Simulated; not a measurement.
**What a trial cell of HfC3 relaxes into**

Level of theory: DFT PBE, scalar-relativistic, plane waves, PAW. Cutoff 420 eV, Γ-centred k mesh, Gaussian smearing, no spin polarisation in the final step.

HfC3 was placed on the BiF3 (D0_3) structure type (Fm-3m, No. 225), with Hf in place of Bi, C in place of F, at a guessed volume.

```
Hf C
1.0
     0.00000    2.89038    2.89038
     2.89038    0.00000    2.89038
     2.89038    2.89038    0.00000
Hf C
1 3
Direct
  0.00000 0.00000 0.00000
  0.50000 0.50000 0.50000
  0.25000 0.25000 0.25000
  0.75000 0.75000 0.75000
```

Cell and atoms relax at zero pressure; the relaxation can't lower the symmetry of the start. After a coarse first stage the cell is made exact in the group found at 0.06 Å.

Energies over the elements count from the elements' standard structures at the same level, with no empirical corrections.

Which crystal results?

It keeps Fm-3m (No. 225). The result has the BiF3 (D0_3) structure. Conventional cell: a = 5.452 Å. Hf has 8 C at 2.36 Å and 6 C at 2.73 Å; around C on Wyckoff site b (1 atom of the primitive cell) lie 8 C at 2.36 Å and 6 Hf at 2.73 Å; C on Wyckoff site c (2 atoms of the primitive cell) has 4 C at 2.36 Å, 4 Hf at 2.36 Å and 6 C at 2.73 Å.

```cif
data_structure
_symmetry_space_group_name_H-M 'Fm-3m'
_symmetry_Int_Tables_number 225
_cell_length_a 5.4520
_cell_length_b 5.4520
_cell_length_c 5.4520
_cell_angle_alpha 90.000
_cell_angle_beta 90.000
_cell_angle_gamma 90.000
_cell_volume 162.06
loop_
_atom_site_label
_atom_site_type_symbol
_atom_site_symmetry_multiplicity
_atom_site_Wyckoff_symbol
_atom_site_fract_x
_atom_site_fract_y
_atom_site_fract_z
_atom_site_occupancy
Hf1 Hf 4 a 0.00000 0.00000 0.00000 1
C1 C 4 b 0.50000 0.00000 0.00000 1
C2 C 8 c 0.25000 0.75000 0.75000 1
```

What are its volume, energy, density and gap?

The volume per atom is 10.13 Å³. The density is 8.79 g/cm³. The energy over the elements is 2.23 eV/atom. The gap on the 14×14×14 mesh is 0 eV (a metal).

The final run used a 14×14×14 mesh on its 4-atom cell and 0.10 eV smearing. For metals, differences of a few meV/atom aren't resolved. Spin–orbit coupling is left out. A structure relaxed within its symmetry needn't be a true minimum. The steps took of the order of 40 core-seconds in all.

Cost: 3 runs of about 0.69 core-minutes in all, on AMD EPYC 7R43 (Zen 3) (shared hosts).